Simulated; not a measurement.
Computed with DFT PBE, scalar-relativistic, plane waves, PAW. Settings: cutoff 420 eV, Γ-centred meshes spaced at most about 0.3 Å⁻¹, and about 0.25 Å⁻¹ or finer for metals (2π included), Gaussian smearing. No spin polarisation in the final relaxations.

Temperature and zero-point effects are left out.

Compare these two cells of Ge, each relaxed at this level.

A.

```yaml
crystal:
  lattice:
    - [4.05879, 2.34334, 3.72627]
    - [-4.05879, 2.34334, 3.72627]
    - [0.00000, -4.68669, 3.72627]
  atoms:
    - { symbol: Ge, position: [0.74273, 0.79899, 0.43776] }
    - { symbol: Ge, position: [0.43776, 0.74273, 0.79899] }
    - { symbol: Ge, position: [0.79899, 0.43776, 0.74273] }
    - { symbol: Ge, position: [0.56224, 0.20101, 0.25727] }
    - { symbol: Ge, position: [0.20101, 0.25727, 0.56224] }
    - { symbol: Ge, position: [0.25727, 0.56224, 0.20101] }
    - { symbol: Ge, position: [0.15534, 0.84466, 0.50000] }
    - { symbol: Ge, position: [0.50000, 0.15534, 0.84466] }
    - { symbol: Ge, position: [0.84466, 0.50000, 0.15534] }
```

B.

```yaml
crystal:
  lattice:
    - [0.00000, 2.72302, 4.66029]
    - [2.66704, 0.00000, 4.66029]
    - [2.66704, 2.72302, 0.00000]
  atoms:
    - { symbol: Ge, position: [0.50000, 0.50000, 0.50000] }
    - { symbol: Ge, position: [0.00000, 0.50000, 0.50000] }
    - { symbol: Ge, position: [0.50000, 0.00000, 0.00000] }
```

Question: Which is lower in energy, and by how much?

Answer: A is lower, by 196 meV/atom. A has space group R32 (No. 155), 23.6 Å³/atom and no gap on its mesh; B has space group Fmmm (No. 69), 22.6 Å³/atom and no gap. Counting all near atoms (those within 1.25 times the shortest such distance or 1.15 times the sum of covalent radii; a slash parts the counts of unlike sites), A has Ge 4/5 and B has Ge 4/6. The lower one is the more open, so pressure narrows the difference. In A, Ge on a site of symmetry 1 has 2 Ge at 2.57 Å and 3 Ge at 2.73 Å; Ge on a site of symmetry 2 is surrounded by 4 Ge at 2.57 Å. In B, Ge on a site of symmetry mmm is surrounded by 4 Ge at 2.70 Å; Ge on a site of symmetry 2/m is surrounded by 6 Ge at 2.67–2.72 Å. Both come from invented guesses. A third cell relaxed alike, in Fd-3m, lies 291 meV/atom below the lower of the two. The part of the Crystallography Open Database at hand lists Ge in space groups No. 64, 96, 227; sharing a group (Fd-3m) doesn't make a cell the listed structure.

Cells relaxed within their symmetry can be saddle points.

Cost: 3 of the runs behind this (PBE cell relaxation; inputs of 2 to 9 atoms) took 65 s to 4.7 min of wall time each, on one thread of Arm Neoverse V1 or Arm Neoverse V2. Launch command: `dft run input.yaml --threads 1 --pin off --max-ram 2560MiB --backend cpu --events-out ev --progress --plain --runs-dir out`. The hosts were shared with other jobs. The program was a development build.
